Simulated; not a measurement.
What DFT gives for Sr4Ca4GaGe3

```
Ca Sr Ge Ga
1.0
     7.91163    0.12606   -0.10977
     0.07679    5.00723    0.04748
    -0.12409    0.08812    8.96397
Ca Sr Ge Ga
4 4 3 1
Direct
  0.20391 0.30693 0.06782
  0.33024 0.78139 0.59842
  0.62187 0.23094 0.39446
  0.82403 0.70267 0.97193
  0.01752 0.22111 0.67280
  0.45031 0.76666 0.18185
  0.47204 0.30096 0.83194
  0.96756 0.84122 0.33406
  0.27760 0.17574 0.41396
  0.22921 0.78963 0.90551
  0.75325 0.15922 0.13618
  0.74606 0.78411 0.56550
```

Method: PBE, no spin polarisation; PAW, plane waves to 420 eV, 3×4×2 (shifted by 0.5, 0, 0.5 steps) mesh, fermi-dirac occupations (width 0.1 eV), atoms fixed.

**Forces.** The largest is on Ge11: 2.99 eV/Å, components (-0.11, 1.61, -2.52). It makes 132° with the line to a nearest neighbour, Ca3 at 2.59 Å.
**Charges.** Bader charges in e: Sr +1.07 to +1.15, Ca +1.12 to +1.17, Ga -2.04, Ge -2.35 to -2.26. In the mean Ca gives up most and Ge takes most.
**Electronic structure.** It is a metal, with about 6 states/eV a cell as the mean within 0.25 eV of the Fermi level.
**Formation energy.** -0.19 eV an atom against the elements' usual phases (free molecules for gases, crystals otherwise, with no correction for O₂ or N₂), so it is bound against them; other compounds may still compete. Relaxing would lower it.
**Stress.** The pressure is 6.0 GPa (compression positive), so with the atoms held at these fractions the cell would first expand; the forces are large, so a full relaxation may end otherwise. The principal stresses 3.4, 6.9, 7.8 GPa differ, so its shape would change too.

Origin: a cell with a point defect, so it need not be a known compound. Caveats: the k mesh is coarse if the cell is a metal; atoms or cell far from equilibrium.

Run time: the run behind this (12 atoms in its input) took 68 s (wall time) on 2 threads (processor not recorded). The program was a development build.
